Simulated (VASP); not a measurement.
# GeSe: 2 changes to a working input (atomisation energy)

GeSe, molecule in box, 2 atoms in the cell. B3LYP; PAW potentials Ge_d, Se (PBE set).

This input works:

INCAR.step1:
```
AEXX = 0.2
AGGAC = 0.81
AGGAX = 0.72
ALDAC = 0.19
ALGO = All
EDIFF = 1E-6
ENCUT = 400
GGA = B3
HFRCUT = -1
ISEARCH = 1
ISMEAR = 0
ISPIN = 2
ISYM = 0
LASPH = T
LCHARG = F
LHFCALC = T
LMAXMIX = 4
LREAL = F
LWAVE = F
MAGMOM = 2
NBANDS = 13
NELM = 300
PREC = Accurate
PRECFOCK = Fast
SIGMA = 0.002
```

INCAR.step2, as INCAR.step1 but for:
```
- NBANDS = 13
+ NBANDS = 9
```

INCAR.step3, as INCAR.step2 but for:
```
- ISPIN = 2
- LMAXMIX = 4
- MAGMOM = 2
- NBANDS = 9
- NELM = 300
- SIGMA = 0.002
+ EDIFFG = -0.01
+ IBRION = 2
+ NELM = 120
+ NSW = 40
+ SIGMA = 0.01
```

KPOINTS:
```
Automatic mesh
0
Gamma
  1 1 1
  0 0 0
```

POSCAR.step1:
```
Ge
1.0
   12.0000000000      0.0000000000      0.0000000000
    0.0000000000     12.4000000000      0.0000000000
    0.0000000000      0.0000000000     12.8000000000
Ge
1
Direct
    0.5000000000      0.5000000000      0.5000000000
```

POSCAR.step2:
```
Se
1.0
   12.0000000000      0.0000000000      0.0000000000
    0.0000000000     12.4000000000      0.0000000000
    0.0000000000      0.0000000000     12.8000000000
Se
1
Direct
    0.5000000000      0.5000000000      0.5000000000
```

POSCAR.step3:
```
GeSe
1.0
   12.1600000000      0.0000000000      0.0000000000
    0.0000000000     12.1600000000      0.0000000000
    0.0000000000      0.0000000000     12.1600000000
Ge Se
1 1
Direct
    0.5000000001      0.4999999997      0.4112243345
    0.4999999999      0.5000000003      0.5887756655
```

Commands (each step's output is kept before the next begins):
```
cat potpaw_PBE.64/Ge_d/POTCAR > POTCAR
cp INCAR.step1 INCAR
cp POSCAR.step1 POSCAR
mpirun -np 4 vasp_gam > vasp.out
cat potpaw_PBE.64/Se/POTCAR > POTCAR
rm WAVECAR CHG
cp INCAR.step2 INCAR
cp POSCAR.step2 POSCAR
mpirun -np 4 vasp_gam > vasp.out
cat potpaw_PBE.64/Ge_d/POTCAR potpaw_PBE.64/Se/POTCAR > POTCAR
rm WAVECAR CHG
cp INCAR.step3 INCAR
cp POSCAR.step3 POSCAR
mpirun -np 4 vasp_gam > vasp.out
```

Change A:

Box of the free atom (Å): 12 becomes 3.5.

```
(POSCAR.step1)
-   12.0000000000      0.0000000000      0.0000000000
-    0.0000000000     12.4000000000      0.0000000000
-    0.0000000000      0.0000000000     12.8000000000
+    3.5000000000      0.0000000000      0.0000000000
+    0.0000000000      3.9000000000      0.0000000000
+    0.0000000000      0.0000000000      4.3000000000
(POSCAR.step2)
-   12.0000000000      0.0000000000      0.0000000000
-    0.0000000000     12.4000000000      0.0000000000
-    0.0000000000      0.0000000000     12.8000000000
+    3.5000000000      0.0000000000      0.0000000000
+    0.0000000000      3.9000000000      0.0000000000
+    0.0000000000      0.0000000000      4.3000000000
```

Change B:

```
(steps 1 and 2)
- ISPIN = 2
- MAGMOM = 2
```

How does each of the changed runs end?

## Answer

- A: The run ends normally, but its results are wrong: atomisation energy 5.945 in place of 5.067 eV. Box of the atom far too small (3.5 Å).
- B: The run ends normally, but its results are wrong: atomisation energy 7.634 in place of 5.067 eV. Free atom without spin.

The atom overlaps its periodic images, so it isn't free.
Most free atoms have unpaired electrons. Without spin polarisation the atom lies too high, and the solid or molecule seems too strongly bound.

The working inputs serve as the yardstick here. Their own meshes and cutoffs needn't be converged.

Time and hardware: 4 timed runs behind this (inputs of 2 atoms) took 2.3 to 79 min of wall time each, on 4 MPI ranks of Intel Xeon 6975P-C (Granite Rapids). Among them: B3LYP relaxation, 79 min. The hosts were shared with other jobs, which can slow a run.
